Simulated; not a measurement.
## Calculated core-level photoemission for KBH4

Cell: a COD entry, its atoms then relaxed with PBE in this cell, repeated to a supercell; a hole's nearest image is 6.6 Å away.

Space group P4_2/nmc:1 (No. 137); a = 4.6836, c = 6.5707 Å.

```csv
site,Wyckoff,site symmetry,x,y,z
K1,2a,-4m2,0.0000,0.0000,0.0000
B5,2b,-4m2,0.0000,0.0000,0.5000
H9,8g,.m.,0.5000,0.2857,0.8922
```

One atom of each set is listed; the run and its k-mesh use a cell of 24 atoms with edges of 8.07, 8.07, 6.62 Å.

Level of theory: DFT, PBE, plane waves and PAW, scalar-relativistic, 420 eV cutoff, Γ-centred 3×3×3 k-points, fixed occupations.

Each value is a total-energy difference between the cell with one core hole and the ground state (ΔSCF), counted from the top of the valence band. The cell with the hole is spin-polarised, as the shell with the hole is left with one unpaired spin. The periodic images are corrected with the calculated ε∞ = 2.34, 2.34, 2.32.

**Question.** What binding energies does the calculation give for K 2p, B 1s?

**Answer.** 

```json
{"line": "K 2p", "atom": "1", "first shell": "12 H at 2.77–2.79 Å", "E_B (eV)": "290.7", "j = l + ½ / j = l − ½ (eV)": "289.7 / 292.5"}
{"line": "B 1s", "atom": "5", "first shell": "4 H at 1.23 Å", "E_B (eV)": "184.7", "j = l + ½ / j = l − ½ (eV)": "–"}
```

For p, d and f shells E_B is the weighted mean of the two lines, whose splitting comes from the free atom's Dirac orbitals.

The program doubts some values: the hole's higher moments are large; the cell is too small to check the potential alignment. Absolute PBE values can be off by an eV or more. Multiplets, satellites and widths aren't calculated.

Hardware: 1 thread of Arm Neoverse V1 (aarch64; 8 cores open to the job, memory cap 2.5 GiB, no GPU), a shared host with a load of 0.8 a core. Wall time 74 s, CPU time 74 s, peak memory 0.61 GiB.
